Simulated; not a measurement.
# ThTe (zincblende structure)

The computed numbers are results of PBE, scalar-relativistic (no spin polarisation) in a plane-wave PAW code at 420 eV, Γ-centred 8×8×8 mesh, 0.05 eV Gaussian smearing. The datasets are the program's generated set soft_2.

```xyz
2
Lattice="0.0000 3.5382 3.5382 3.5382 0.0000 3.5382 3.5382 3.5382 0.0000" Properties=species:S:1:pos:R:3 pbc="T T T"
Th    0.0000    0.0000    0.0000
Te    1.7691    1.7691    1.7691
```

This is a trial structure; measured cells of the compound in the Crystallography Open Database are in space group Pm-3m.

The cell above was scaled in volume, its shape and atoms being fixed by the lattice's symmetry. Energies are counted from the cell above.

```tsv
V (Å³/atom)	ΔE (meV/atom)	P from the stress (GPa)
41.858	20.98	2.94
42.523	10.75	2.05
43.409	2.56	0.97
44.295	0.00	0.00
45.180	2.51	-0.87
46.066	9.57	-1.66
47.395	27.72	-2.69
48.724	53.73	-3.56
```

Q: Do the energies and the pressures agree? Compare −ΔE/ΔV between neighbouring points (1 meV/Å³ = 0.1602 GPa) with the mean of their pressures.

A: 
```json
{"interval (Å³/atom)": "41.86 to 42.52", "−ΔE/ΔV (GPa)": "2.5", "mean P (GPa)": "2.5"}
{"interval (Å³/atom)": "42.52 to 43.41", "−ΔE/ΔV (GPa)": "1.5", "mean P (GPa)": "1.5"}
{"interval (Å³/atom)": "43.41 to 44.29", "−ΔE/ΔV (GPa)": "0.5", "mean P (GPa)": "0.5"}
{"interval (Å³/atom)": "44.29 to 45.18", "−ΔE/ΔV (GPa)": "-0.5", "mean P (GPa)": "-0.4"}
{"interval (Å³/atom)": "45.18 to 46.07", "−ΔE/ΔV (GPa)": "-1.3", "mean P (GPa)": "-1.3"}
{"interval (Å³/atom)": "46.07 to 47.40", "−ΔE/ΔV (GPa)": "-2.2", "mean P (GPa)": "-2.2"}
{"interval (Å³/atom)": "47.40 to 48.72", "−ΔE/ΔV (GPa)": "-3.1", "mean P (GPa)": "-3.1"}
```
They differ by 0.03 GPa at most.

Q: What do the two routes give for V0, B0 and B0′?

A: A third-order Birch–Murnaghan fit of the energies: V0 = 44.28 Å³/atom, B0 = 46 GPa, B0′ = 4.3. A polynomial of P in ln V, with B = −dP/d ln V at P = 0: V0 = 44.29 Å³/atom, B0 = 46 GPa, B0′ = 4.4.

B0·V0 = 45.8 GPa × 44.28 Å³ = 12.67 eV/atom sets the scale: near the minimum ΔE ≈ ½ B0 V0 x², with x = V/V0 − 1, and a pressure of 0.5 GPa squeezes the volume by about 1 %. At the ends of the curve: x = −5.5 % predicts 19.0 meV/atom and the run gives 21.0; x = +10.0 % predicts 63.7 meV/atom and the run gives 53.7. Compression costs more and expansion less than the parabola says, since the crystal stiffens as it shrinks; B0′ measures that.

These numbers lack spin–orbit coupling. The run is a metal.

Time and hardware: 8 of the runs behind this (PBE single point; inputs of 2 atoms) needed 1.2 to 11 s of wall time each (median 1.4 s), on 2 threads of Intel Xeon 6975P-C (Granite Rapids). Launch command: `dft run input.yaml --threads 2 --pin off --max-ram 3072MiB --backend cpu --events-out ev --progress --plain --runs-dir out`. The hosts were shared, and the program was a development build.
